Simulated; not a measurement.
**BiAsO₄ — ⁷⁵As nuclear quadrupole resonance**

Cell: a COD entry whose atoms were relaxed with PBE, the cell held.

```cif
data_BiAsO4
_symmetry_space_group_name_H-M 'P2_1/c'
_symmetry_Int_Tables_number 14
_cell_length_a 6.7320
_cell_length_b 7.1590
_cell_length_c 8.3017
_cell_angle_alpha 90.000
_cell_angle_beta 126.776
_cell_angle_gamma 90.000
loop_
_atom_site_label
_atom_site_type_symbol
_atom_site_symmetry_multiplicity
_atom_site_Wyckoff_symbol
_atom_site_fract_x
_atom_site_fract_y
_atom_site_fract_z
Bi Bi 4 e 0.8057 0.1389 0.7200
As As 4 e 0.3133 0.1623 0.7009
O9 O 4 e 0.1649 0.9976 0.7389
O13 O 4 e 0.1257 0.3547 0.6093
O17 O 4 e 0.3594 0.1057 0.5228
O21 O 4 e 0.6161 0.2072 0.8923
```

One atom of each set is listed.

All values are calculated (DFT, r2SCAN, plane waves and PAW, scalar-relativistic, 500 eV cutoff, Γ-centred 4×3×4 k-points, Fermi–Dirac smearing 0.02 eV), not measured.

⁷⁵As: I = 3/2, Q = 311.0 mb (year-2017 value). Static lattice, zero field.

Question: At which frequencies do the ⁷⁵As NQR lines lie?

Answer: For I = 3/2 there is one line, ν = (|C_Q|/2)(1 + η²/3)^½.

```
site  atoms  V_zz (10²¹ V/m²)  C_Q (MHz)     η  line frequencies (MHz)
  As      4              5.31       39.9  0.88                    22.4
```

The largest force is 0.6 eV/Å, so the atoms aren't at the calculated equilibrium and relaxing them would move these values.

Run time: the run behind this (24 atoms in its input) needed 2.5 min of wall time on one thread of Arm Neoverse V2. Command: `dft run input.yaml --threads 1 --pin off --max-ram 3072MiB --backend cpu --events-out ev --progress --plain --runs-dir out`. The host was shared with other jobs. The program was a development build.
